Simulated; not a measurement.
Method: DFT PBE, scalar-relativistic, plane waves, PAW. Settings: cutoff 420 eV, Γ-centred meshes spaced at most about 0.3 Å⁻¹, and about 0.25 Å⁻¹ or finer for metals (2π included), Gaussian smearing. Spin is collinear in cells that carry moments; the others ran without spin or lost their moments.

All energies are static (0 K, no zero-point motion).

Two relaxed structures of IrAuC₆N₆:

1. (parallel moments up to 1.0 μB)

```
Ir C Au N
1.0
     0.00000    5.34954    5.34954
     5.34954    0.00000    5.34954
     5.34954    5.34954    0.00000
Ir C Au N
1 6 1 6
Direct
  0.00000 0.00000 0.00000
  0.81171 0.18829 0.18829
  0.18829 0.81171 0.18829
  0.18829 0.18829 0.81171
  0.18829 0.81171 0.81171
  0.81171 0.18829 0.81171
  0.81171 0.81171 0.18829
  0.50000 0.50000 0.50000
  0.70299 0.29701 0.29701
  0.29701 0.70299 0.29701
  0.29701 0.29701 0.70299
  0.29701 0.70299 0.70299
  0.70299 0.29701 0.70299
  0.70299 0.70299 0.29701
```

2. (no moments)

```
Ir C Au N
1.0
     0.00000    5.37079    5.37079
     5.37079    0.00000    5.37079
     5.37079    5.37079    0.00000
Ir C Au N
1 6 1 6
Direct
  0.50000 0.50000 0.50000
  0.79403 0.20597 0.20597
  0.20597 0.79403 0.20597
  0.20597 0.20597 0.79403
  0.20597 0.79403 0.79403
  0.79403 0.20597 0.79403
  0.79403 0.79403 0.20597
  0.00000 0.00000 0.00000
  0.68564 0.31436 0.31436
  0.31436 0.68564 0.31436
  0.31436 0.31436 0.68564
  0.31436 0.68564 0.68564
  0.68564 0.31436 0.68564
  0.68564 0.68564 0.31436
```

Question: Which arrangement of the elements on these sites is preferred, and by what margin?

Answer: Cell 1 is lower, by 136 meV/atom. The two share one framework of sites and differ in which element sits where. Cell 1 has space group Fm-3m (No. 225), 21.9 Å³/atom and a gap of 0.64 eV on its mesh; cell 2 has space group Fm-3m (No. 225), 22.1 Å³/atom and no gap. The shortest distance is 1.16 Å (C–N) in cell 1 and 1.16 Å (C–N) in cell 2. Their magnetic states differ too, which can make part of the margin. Even the lower one lies +0.56 eV/atom against the reference forms of the elements (uncorrected), so neither is stable at this level. In cell 1, Ir is surrounded by 6 C at 2.01 Å; C has 1 N at 1.16 Å and 1 Ir at 2.01 Å; Au has 6 N at 2.17 Å; N has 1 C at 1.16 Å and 1 Au at 2.17 Å. In cell 2, Ir is surrounded by 6 N at 1.99 Å; C has 1 N at 1.16 Å and 1 Au at 2.21 Å; around Au lie 6 C at 2.21 Å; N has 1 C at 1.16 Å and 1 Ir at 1.99 Å. Both come from invented guesses.

These runs have no spin–orbit coupling, which can matter for Au and Ir. Kohn–Sham gaps at this level usually fall short of measured ones. Another magnetic order may lie lower. Cells relaxed within their symmetry can be saddle points.
